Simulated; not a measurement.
# YSe: relaxing cell and atoms

Wanted: the geometry at rest of YSe (a known structure type filled with other elements, at an estimated volume), relaxing cell and atoms, and its electronic structure there.

All numbers below are computed with an electronic-structure code (DFT, r2SCAN, no spin polarisation, plane waves, PAW).

## Step 1: The structure

Symmetry: Fm-3m, No. 225, cubic system. Conventional cell: a = 5.826 Å, b = 5.826 Å, c = 5.826 Å, α = 90.00°, β = 90.00°, γ = 90.00°. Around Y (site symmetry m-3m) lie 6 Se at 2.91 Å. Se (site symmetry m-3m) has 6 Y at 2.91 Å as nearest neighbours.

Structure file:

```
Y Se
1.0
     0.00000    2.91312    2.91312
     2.91312    0.00000    2.91312
     2.91312    2.91312    0.00000
Y Se
1 1
Direct
  0.00000 0.00000 0.00000
  0.50000 0.50000 0.50000
```

It starts from an earlier solution of the starting cell (checkpoint.read).

## Step 2: The walk to rest

input.yaml

```yaml
crystal:
  lattice:
    - [0.0, 2.913118, 2.913118]
    - [2.913118, 0.0, 2.913118]
    - [2.913118, 2.913118, 0.0]
  atoms:
    - { symbol: "Y", position: [0.0, 0.0, 0.0] }
    - { symbol: Se, position: [0.5, 0.5, 0.5] }
  symmetry: { tolerance: 0.0003 }
kpoints:
  mp_grid: { grid: [10, 10, 10], shift: [0, 0, 0] }
magnetization:
  spin_polarized: false
scf:
  occupations: { method: fermi_dirac }
  lower_state_search: "off"
hamiltonian:
  pseudopotentials: { kind: paw }
  xc: r2scan
basis:
  ecutwfc: 500
  fft_grid_basis: typed
relax:
  max_steps: 80
  cell: { p_target: 0.0 }
output:
  forces: true
  stress: true
  eigenvalues: true
  bader: true
  populations: true
  elf: true
  write_potential: true
  volumetric_format: npy
  dos:
    e_range: [-12, 8]
    de: 0.05
    projected: { site_lists: { Se: [Se], "Y": ["Y"] } }
checkpoint:
  read: saved_state
```

Launch:

```console
$ dft run input.yaml --threads 2 --pin off --max-ram 3584MiB --backend cpu --events-out ev --progress --plain --runs-dir out
```

Output, shortened:

```text
Warning: RAYON_NUM_THREADS=2 ignored (pool sized by the plan → 2); use --threads N
[...]
Pseudopotentials: kind: paw
Pseudopotential: Y, paw, valence charge 11, recommended cutoff 500 eV (meta_gga), Y.paw
Pseudopotential: Se, paw, valence charge 16, recommended cutoff 500 eV (meta_gga), Se.paw
Functional definition: r2SCAN
[...]
Crystal: 2 atoms, lattice volume = 49.443 Å³
Basis set: ecut = 500 eV, 1243 PW (Γ), exchange–correlation on 128×128×128 points (64 copies of the dense FFT grid, shifted against one another)
Bands: 18, of which v1, the nominal top of the filled ones, is band 14 counted from 1 (13 counted from 0)
Symmetry: 48 space group operations
Space group: Fm-3m (ITA 225), of the structure as read, at distance tolerance 1.1e-3 Å
k-points: 47 of 1000
[...]
SCF iter   1: F=-9341.888317 eV  HF=-9341.887391 eV  |F-HF|=9.27e-4  |Δ(HF+E_count)|=         —  Δρ=7.17e-4  dr2=1.95e-4  dr2_τ=1.11e-4  ethr=1.25e-6  ⟨swp⟩=2.1  Hψ=11307  notcnv=0
[...]
relax step   1: F+E_penalty+E_count = -9341.88839451 eV  Δ(F+E_penalty+E_count) = +0.000e0 eV  max|allowed force component| = 2.597e-30 eV/Å  Δτ_max = 0.0000 Å  P = -2.608 GPa  Ω = 49.443 Å³  (6 SCF iters, dr2 threshold 1.00e-7 eV, accepted)
[...]
relax step   2: F+E_penalty+E_count = -9341.88443780 eV  Δ(F+E_penalty+E_count) = +3.957e-3 eV  max|allowed force component| = 2.498e-30 eV/Å  Δτ_max = 0.0000 Å  P = +3.408 GPa  Ω = 46.048 Å³  energy of the carried Pulay correction = +4.845e-4 eV  (7 SCF iters, dr2 threshold 2.00e-7 eV, [...]
SCF iter  10: F=-9341.902240 eV  HF=-9341.902240 eV  |F-HF|=9.09e-12  |Δ(HF+E_count)|=  9.09e-12  Δρ=6.98e-8  dr2=1.43e-12  dr2_τ=1.94e-13  ethr=1.00e-12  ⟨swp⟩=4.0  Hψ=4183  notcnv=0
```

## Step 3: The log goes on

The log, continued, shortened:

```text
[...]
relax step   3: F+E_penalty+E_count = -9341.90224013 eV  Δ(F+E_penalty+E_count) = -1.385e-2 eV  max|allowed force component| = 1.841e-30 eV/Å  Δτ_max = 0.0000 Å  P = -0.175 GPa  Ω = 47.912 Å³  energy of the carried Pulay correction = +2.144e-4 eV  (10 SCF iters, accepted)
[...]
relax step   4: F+E_penalty+E_count = -9341.90231043 eV  Δ(F+E_penalty+E_count) = -7.030e-5 eV  max|allowed force component| = 7.626e-30 eV/Å  Δτ_max = 0.0000 Å  P = +0.010 GPa  Ω = 47.805 Å³  energy of the carried Pulay correction = +2.295e-4 eV  (4 SCF iters, dr2 threshold 7.69e-8 eV, accepted)
[...]
relax step   5: F+E_penalty+E_count = -9341.90208399 eV  Δ(F+E_penalty+E_count) = +2.264e-4 eV  max|allowed force component| = 3.681e-30 eV/Å  Δτ_max = 0.0000 Å  P = +0.010 GPa  Ω = 47.805 Å³  stress off target by 9.86e-3 GPa  SCF on the basis re-selected at this cell (its energy is not [...]
[... band rows left out ...]
[...]
--- Relaxed structure (4 steps of the walk, 3 accepted, 1 SCFs on fresh bases) ---
  F+E_penalty+E_count = -9341.90208399 eV   max|allowed force component| = 3.681e-30 eV/Å   (the final SCF, on the basis selected at the relaxed cell)
  cell:  # Å, volume = 47.8052 Å³
    - [-2.496732296118839e-33, 2.8805909278306436, 2.8805909278306436]
    - [2.8805909278306436, -1.324796728552853e-33, 2.8805909278306436]
    - [2.8805909278306436, 2.8805909278306436, -1.4776578895397212e-33]
  atoms:
    - { symbol: Y, position: [5.82302079537634e-48, -6.566801602852982e-48, -6.27320391569115e-48] }
    - { symbol: Se, position: [0.49999999999999994, 0.49999999999999994, 0.49999999999999994] }
--- Löwdin populations: 2 sites ---
  site symbol       q [e]
     0      Y     10.5982
     1     Se     16.3322
  spilling = 0.002578 (of n_electrons = 27.000000)
--- Bader charges: 2 sites ---
  site symbol  charge [e]  shift [e]
     0      Y      1.6827     0.0000
     1     Se     -1.6827     0.0000
  estimated error of the sums over rays = 3.8e-4 e
```

It took 24 s on 2 threads of an Arm CPU, shared host; peak memory 0.54 GiB.

Step by step:

```
step  energy from step 1 (eV/cell)  largest force component (eV/Å)  pressure (GPa)  volume (Å³)
   1                        0.0000                          0.0000           -2.61        49.44
  2x                        0.0040                          0.0000            3.41        46.05
   3                       -0.0138                          0.0000           -0.18        47.91
   4                       -0.0139                          0.0000            0.01        47.81
   5                       -0.0137                          0.0000            0.01        47.81
```

Step 1 is the start. Step 5 repeats the geometry before on a plane-wave basis chosen anew for that cell, so the energy can jump there without any move; the table keeps such jumps. 1 step was tried and not accepted (marked x).

| input's cell | before | after | change |
| --- | --- | --- | --- |
| a (Å) | 4.120 | 4.074 | -1.1 % |
| b (Å) | 4.120 | 4.074 | -1.1 % |
| c (Å) | 4.120 | 4.074 | -1.1 % |
| volume (Å³/atom) | 24.72 | 23.90 | -3.3 % |

## Step 4: Total and projected density of states

States per cell by energy window, from dos.tsv and pdos.tsv (tetrahedra; eV from the Fermi level):

```
from    to  total  Se p   Y s   Y d
-8.0  -7.0   0.07  0.04  0.01  0.01
-7.0  -6.0   1.53  1.06  0.17  0.25
-6.0  -5.0   2.63  1.97  0.03  0.56
-5.0  -4.0   1.70  1.37  0.00  0.29
-4.0  -3.0   0.08  0.07  0.00  0.01
-3.0  -2.0   0.00  0.00  0.00  0.00
-2.0  -1.0   0.26  0.02  0.00  0.23
-1.0   0.0   0.70  0.06  0.01  0.59
 0.0   1.0   1.24  0.09  0.04  1.02
 1.0   2.0   2.03  0.10  0.09  1.66
 2.0   3.0   3.28  0.22  0.24  2.55
 3.0   4.0   2.39  0.24  0.23  1.36
 4.0   5.0   0.80  0.12  0.16  0.25
```

## Step 5: Charges

By element, from the tables in the log (a charge is positive for electrons lost): Löwdin charges also hold the electrons that the projection spills.

```csv
element,atoms,Bader charge (e),Bader volume (Å³),Löwdin charge (e)
Y,1,+1.68,16.2,+0.40
Se,1,-1.68,31.6,-0.33
```

## Step 6: Maps of the fields

Maps in the plane spanned by b and c at height 0.500 along a (axes of the input's cell), one cell: b runs left to right (12 points from zero), c bottom to top (12 points), 60° apart. These are the smooth PAW fields, not the true ones near the nuclei.

Valence density. Ten steps from '0' (0.07 e/Å³) to '9' (45.40 e/Å³), finer at the low end (step k begins (100^(k/10) - 1)/99 of the way up):
```
000000000000
000010000000
000111100000
001134311000
000147741000
000137973100
000014774100
000011343110
000000111100
000000001000
000000000000
000000000000
```

ELF. Ten even steps from '0' (0.07) to '9' (0.79):
```
135665310000
158999851000
169999996100
169998999610
159983389951
038993039983
115998338995
101699989996
100169999996
100015899985
100001356653
011111011111
```

Atoms within 0.2 Å of the plane, in fractions of b and c: Se at (0.50, 0.50).

## Step 7: Results

```
                                                 quantity                                                                      value
                                                    moves                                                                          2
                                            energy gained                                                               7.0 meV/atom
                                             largest move                                                                     0.00 Å
                     space group (0.01 Å), before / after                                                              Fm-3m / Fm-3m
                                                     cell  a = 4.074 Å, b = 4.074 Å, c = 4.074 Å, α = 60.00°, β = 60.00°, γ = 60.00°
                                                   volume                                                     23.90 Å³/atom (-3.3 %)
                                      pressure at the end                                                                   0.01 GPa
                                                character                                                                      metal
density of states, mean within 0.25 eV of the Fermi level                                                          1 per eV per cell
                                            Bader charges                                                        Y +1.68, Se -1.68 e
```

The volume shrank by 3.3 %, and the atoms end where they began within the cell; the energy fell by 7.0 meV per atom. With 48 symmetry operations imposed, the end may be a saddle point towards distortions that break them. The cell is metallic; within 0.25 eV of the Fermi level the density of states averages 1 per eV per cell, mostly Y d (83 %). Y loses most charge (+1.68 e on average) and Se gains most (-1.68 e).

Keep in mind: an odd count of electrons without spin polarisation forces a partly filled band.
